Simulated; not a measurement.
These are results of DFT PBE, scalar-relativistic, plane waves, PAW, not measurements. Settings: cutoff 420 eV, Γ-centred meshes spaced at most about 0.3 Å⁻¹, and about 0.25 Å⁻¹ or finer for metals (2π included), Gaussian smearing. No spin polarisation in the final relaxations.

Temperature and zero-point effects are left out. All come from trial cells, and lower structures may exist.

Question: Order these relaxed structures of InGe2O2 by energy, lowest first, with the energy over the lowest of them.
A.

```
CELL_PARAMETERS angstrom
3.61848 0.00000 0.00000
-1.80924 3.13370 0.00000
0.00000 0.00000 8.54901
ATOMIC_POSITIONS crystal
In 0.00000 0.00000 0.00000
Ge 0.66667 0.33333 0.35036
Ge 0.33333 0.66667 0.64964
O 0.66667 0.33333 0.58203
O 0.33333 0.66667 0.41797
```

B.

```
CELL_PARAMETERS angstrom
3.16868 0.00000 0.00000
0.00000 3.16868 0.00000
0.00000 0.00000 9.58646
ATOMIC_POSITIONS crystal
In 0.50000 0.50000 0.50000
Ge 0.00000 0.00000 0.87433
Ge 0.00000 0.00000 0.12567
O 0.00000 0.00000 0.50000
O 0.50000 0.50000 0.00000
```

C.

```
CELL_PARAMETERS angstrom
-2.20067 2.20067 5.10184
2.20067 -2.20067 5.10184
2.20067 2.20067 -5.10184
ATOMIC_POSITIONS crystal
In 0.00000 0.00000 0.00000
Ge 0.75000 0.25000 0.50000
Ge 0.25000 0.75000 0.50000
O 0.72550 0.72550 0.00000
O 0.27450 0.27450 0.00000
```

D.

```
CELL_PARAMETERS angstrom
4.36473 0.00000 0.00000
0.00000 4.36473 0.00000
0.00000 0.00000 5.59083
ATOMIC_POSITIONS crystal
In 0.00000 0.00000 0.50000
Ge 0.00000 0.00000 0.00000
Ge 0.50000 0.50000 0.00000
O 0.50000 0.00000 0.00000
O 0.00000 0.50000 0.00000
```

Answer: A (0 meV/atom), C (331 meV/atom), D (352 meV/atom), B (490 meV/atom). Forms: A P-3m1; C I4/mmm; D P4/mmm; B P4/mmm. B holds Ge–Ge pairs (shortest 2.41 Å) (bonds between like non-metal atoms; other contacts aren't counted).

No dispersion correction is applied, so the spacing and binding between layers, chains or molecules are poorly described (P4/mmm at 19.3 Å³/atom), and this can change margins and order among such cells. In P-3m1, I4/mmm, P4/mmm at 21.3 Å³/atom, P4/mmm at 19.3 Å³/atom an odd number of electrons in the primitive cell allows no gap without spin; a larger cell or a magnetic state could open one. A magnetic state wasn't ruled out in cells without spin, among them P4/mmm at 21.3 Å³/atom. Cells relaxed within their symmetry can be saddle points. Some structure types and database cells were kept out of the candidates from the start, so a known form may be missing.

Timing: 4 of the runs behind this (PBE cell relaxation; inputs of 5 atoms) took 2.8 to 7.4 min of wall time each, on one thread of AMD EPYC (Zen 3). Launch command: `dft run input.yaml --threads 1 --pin off --max-ram 2560MiB --backend cpu --events-out ev --progress --plain --runs-dir out`. The hosts were shared, so the times are rough. The program was a development build.
